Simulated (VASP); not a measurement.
SnS2:

```
CELL_PARAMETERS angstrom
0.00000 3.24764 3.24764
3.24764 0.00000 3.24764
3.24764 3.24764 0.00000
ATOMIC_POSITIONS crystal
Sn 0.00000 0.00000 0.00000
S 0.25000 0.25000 0.25000
S 0.75000 0.75000 0.75000
```

The cell was built by a generator and needn't be a form met in nature.

```yaml
Program: VASP 6.6.1
Task: relaxation of cell and atoms
Functional: PBEsol
Potentials_or_basis: VASP PAW PBE potentials, release 64 (Sn_d, S)
Cutoff: 600 eV
k_mesh: 7 × 7 × 7
Occupations: gaussian, width 0.05 eV
Spin: no spin polarisation
```

At the start: pressure -3.2 GPa; volume 22.84 Å³/atom.

**Question.** Where does the relaxation end?

**Answer.** Over 3 steps the energy falls by 11.5 meV/atom and the volume is 21.73 Å³/atom (-4.8 %); space group Fm-3m (No. 225, to 0.05 Å).

The path:
| step | energy change (eV) | largest force (eV/Å) | pressure (GPa) | volume (Å³) |
| --- | --- | --- | --- | --- |
| 1 | 0.0000 | 0.0000 | -3.20 | 68.51 |
| 2 | -0.0301 | 0.0000 | 1.32 | 64.09 |
| 3 | -0.0346 | 0.0000 | 0.04 | 65.20 |

Final structure:
```
Sn S
1.0
     0.00000    3.19453    3.19453
     3.19453    0.00000    3.19453
     3.19453    3.19453    0.00000
Sn S
1 2
Cartesian
  0.0000 0.0000 0.0000
  1.5973 1.5973 1.5973
  4.7918 4.7918 4.7918
```

Caveat: the PAW data sets were made with another functional, which shifts forces and pressure a little.

The PBEsol cell relaxation behind this (3 atoms in its input) took 58 s on one MPI rank of Intel Xeon 6975P-C (Granite Rapids). The command was `mpirun -np 1 vasp_std > vasp.out`. The host was shared, so the time is rough.
